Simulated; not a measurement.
# Time and memory for BH3

```yaml
crystal:
  lattice:
    - [8.8086, 0.0, 0.0]
    - [0.0, 6.5007, 0.0]
    - [-2.87322, 0.0, 5.54417]
  atoms:
    - { symbol: B, position: [0.3207761197, 0.5409735253, 0.6449959008] }
    - { symbol: B, position: [0.8207761197, 0.5409735253, 0.6449959008] }
    - { symbol: B, position: [0.1792238803, 0.0409735253, 0.8550040992] }
    - { symbol: B, position: [0.6792238803, 0.0409735253, 0.8550040992] }
    - { symbol: B, position: [0.1792238803, 0.4590264747, 0.3550040992] }
    - { symbol: B, position: [0.6792238803, 0.4590264747, 0.3550040992] }
    - { symbol: B, position: [0.3207761197, 0.9590264747, 0.1449959008] }
    - { symbol: B, position: [0.8207761197, 0.9590264747, 0.1449959008] }
    - { symbol: H, position: [0.297706747, 0.490176312, 0.8116599608] }
    - { symbol: H, position: [0.797706747, 0.490176312, 0.8116599608] }
    - { symbol: H, position: [0.202293253, 0.990176312, 0.6883400392] }
    - { symbol: H, position: [0.702293253, 0.990176312, 0.6883400392] }
    - { symbol: H, position: [0.202293253, 0.509823688, 0.1883400392] }
    - { symbol: H, position: [0.702293253, 0.509823688, 0.1883400392] }
    - { symbol: H, position: [0.297706747, 0.009823688, 0.3116599608] }
    - { symbol: H, position: [0.797706747, 0.009823688, 0.3116599608] }
    - { symbol: H, position: [0.1790217138, 0.6238940652, 0.4778001051] }
    - { symbol: H, position: [0.6790217138, 0.6238940652, 0.4778001051] }
    - { symbol: H, position: [0.3209782862, 0.1238940652, 0.0221998949] }
    - { symbol: H, position: [0.8209782862, 0.1238940652, 0.0221998949] }
    - { symbol: H, position: [0.3209782862, 0.3761059348, 0.5221998949] }
    - { symbol: H, position: [0.8209782862, 0.3761059348, 0.5221998949] }
    - { symbol: H, position: [0.1790217138, 0.8761059348, 0.9778001051] }
    - { symbol: H, position: [0.6790217138, 0.8761059348, 0.9778001051] }
    - { symbol: H, position: [0.4390315616, 0.6475366334, 0.673171819] }
    - { symbol: H, position: [0.9390315616, 0.6475366334, 0.673171819] }
    - { symbol: H, position: [0.0609684384, 0.1475366334, 0.826828181] }
    - { symbol: H, position: [0.5609684384, 0.1475366334, 0.826828181] }
    - { symbol: H, position: [0.0609684384, 0.3524633666, 0.326828181] }
    - { symbol: H, position: [0.5609684384, 0.3524633666, 0.326828181] }
    - { symbol: H, position: [0.4390315616, 0.8524633666, 0.173171819] }
    - { symbol: H, position: [0.9390315616, 0.8524633666, 0.173171819] }
kpoints:
  mp_grid: { grid: [3, 3, 4] }
scf:
  occupations: { method: fixed }
hamiltonian:
  xc: pbe
  pseudopotentials: { kind: paw }
output:
  forces: true
  efg:
    quadrupole_moments_barn: { B: 0.04059, H: 0.00285783 }
    contact_densities: true
  core_levels:
    shells: { B: "1s" }
    counted_from: valence_top
    eps_inf: [[2.058, 0.0, 0.047], [0.0, 2.054, 0.0], [0.047, 0.0, 2.266]]
```

```sh
dft run input.yaml --threads 1 --pin off --max-ram 2560MiB --backend cpu --events-out ev --progress --plain --runs-dir out
```

It runs on 1 thread of Arm Neoverse V2 (aarch64; 24 cores open to the job, memory cap 2.5 GiB, no GPU), a shared host with a load of 0.4 a core.

Question: Estimate the wall time and the peak memory.

Answer: About 1.8 min of wall time (1.8 min of CPU time) and 0.86 GiB. The run holds 48 valence electrons in 56 bands, about 6225 plane waves a k-point and 14 irreducible k-points, and took 7 SCF iterations for the ground state, and 1 further spin-resolved or lower-symmetry cells with a core hole. Times on a shared host vary by tens of per cent.
